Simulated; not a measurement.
**KCdF3: ⁴¹K nuclear quadrupole resonance**

Cell: a COD entry, ions relaxed with PBE at fixed cell.

```cif
data_KCdF3
_symmetry_space_group_name_H-M 'Pnma'
_symmetry_Int_Tables_number 62
_cell_length_a 6.1030
_cell_length_b 8.6600
_cell_length_c 6.1030
_cell_angle_alpha 90.000
_cell_angle_beta 90.000
_cell_angle_gamma 90.000
loop_
_atom_site_label
_atom_site_type_symbol
_atom_site_symmetry_multiplicity
_atom_site_Wyckoff_symbol
_atom_site_fract_x
_atom_site_fract_y
_atom_site_fract_z
K K 4 c 0.0444 0.2500 0.9921
Cd Cd 4 b 0.0000 0.0000 0.5000
F9 F 4 c 0.4767 0.2500 0.0842
F13 F 8 d 0.2978 0.0438 0.7016
```

One atom of each set is listed.

Computed with an electronic-structure code: DFT, r2SCAN, plane waves and PAW, scalar-relativistic, 500 eV cutoff, Γ-centred 4×3×4 k-points, Fermi–Dirac smearing 0.02 eV.

⁴¹K: I = 3/2, Q = 73.40 mb (year-2017 value). Static lattice, zero field.

Q: Predict the zero-field ⁴¹K lines of each site.

A: For I = 3/2 there is one line, ν = (|C_Q|/2)(1 + η²/3)^½.

```csv
site,atoms,V_zz (10²¹ V/m²),C_Q (MHz),η,line frequencies (MHz)
K,4,-1.34,-2.38,0.56,1.25
```

Q: And for ³⁹K (I = 3/2, Q = 60.30 mb) on K?

A: C_Q scales with Q to -1.96 MHz, with lines at 1.03 MHz.

Hardware: 1 thread of Arm Neoverse V1 (aarch64; 8 cores open to the job, memory cap 3.0 GiB, no GPU), a shared host with a load of 0.6 a core. Wall time 2.4 min, CPU time 2.4 min, peak memory 1.4 GiB.
